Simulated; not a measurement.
Method: DFT PBE, scalar-relativistic, plane waves, PAW. All cells share a 420 eV cutoff and Γ-centred k meshes spaced at most about 0.3 Å⁻¹ (2π included). No spin polarisation.

Temperature and zero-point effects are left out.

Compare these two cells of HfH3Cl, each relaxed at this level.

1.

```
CELL_PARAMETERS angstrom
3.37536 0.00000 0.00000
0.00000 3.37536 0.00000
0.00000 0.00000 5.29621
ATOMIC_POSITIONS crystal
Hf 0.00000 0.00000 0.62127
H 0.50000 0.00000 0.44725
H 0.00000 0.50000 0.44725
H 0.00000 0.00000 0.28289
Cl 0.50000 0.50000 0.89153
```

2.

```
CELL_PARAMETERS angstrom
3.16221 0.00000 0.00000
-0.00075 3.72988 0.00000
-0.92790 -1.16861 6.70502
ATOMIC_POSITIONS crystal
Hf 0.99988 0.98777 0.10149
H 0.03231 0.52286 0.21188
H 0.55489 0.96409 0.28891
H 0.49509 0.26778 0.08501
Cl 0.41783 0.69750 0.82271
```

Question: Which would you expect to be lower, and how large is the difference?

Answer: Cell 1 is lower, by 6 meV/atom. Cell 1 has space group P4mm (No. 99), 12.1 Å³/atom and a gap of 2.12 eV on its mesh; cell 2 has space group P1 (No. 1), 15.8 Å³/atom and a gap of 1.98 eV. Counting Cl or H atoms around Hf (for each partner element, those within 1.25 times its shortest distance or 1.15 times the sum of covalent radii, where it is the nearest in units of that sum or under 1.3), cell 1 has Hf 9 and cell 2 has Hf 8. In cell 1, Hf is surrounded by 1 H at 1.79 Å, 4 H at 1.92 Å and 4 Cl at 2.78 Å; H on a site of symmetry 2mm is surrounded by 2 H at 1.90 Å, 2 Hf at 1.92 Å, 4 H at 2.39 Å and 2 Cl at 2.90 Å; Cl has 4 Hf at 2.78 Å, 4 H at 2.90 Å and 4 H at 3.16 Å; 1 more site not described. In cell 2, around Hf lie 6 H at 1.91–2.04 Å, 2 Cl at 2.56 Å, 2 H at 3.10 Å and 2 Hf at 3.16 Å; around H on its first site lie 2 H at 1.97 Å, 2 Hf at 2.00–2.01 Å and 2 H at 2.28 Å; Cl has 2 H at 2.53–2.60 Å and 2 Hf at 2.56 Å; 2 more sites not described. Origin: cell 1, invented, then shaken at random and relaxed again; cell 2, invented. The lowest form computed isn't among them: it has space group P-3m1 (No. 164), 12.3 Å³/atom and lies 42 meV/atom below the best shown.

No dispersion correction is applied, so the spacing and binding between layers, chains or molecules are poorly described (P4mm, P1), and this can change margins and order among such cells. These runs have no spin–orbit coupling, which can matter for Hf. Kohn–Sham gaps at this level usually fall short of measured ones. With hydrogen, zero-point motion can shift such differences by 10 meV/atom or more. Cells relaxed within their symmetry can be saddle points. Some types were kept out of the candidates beforehand, so the set may lack a known form.
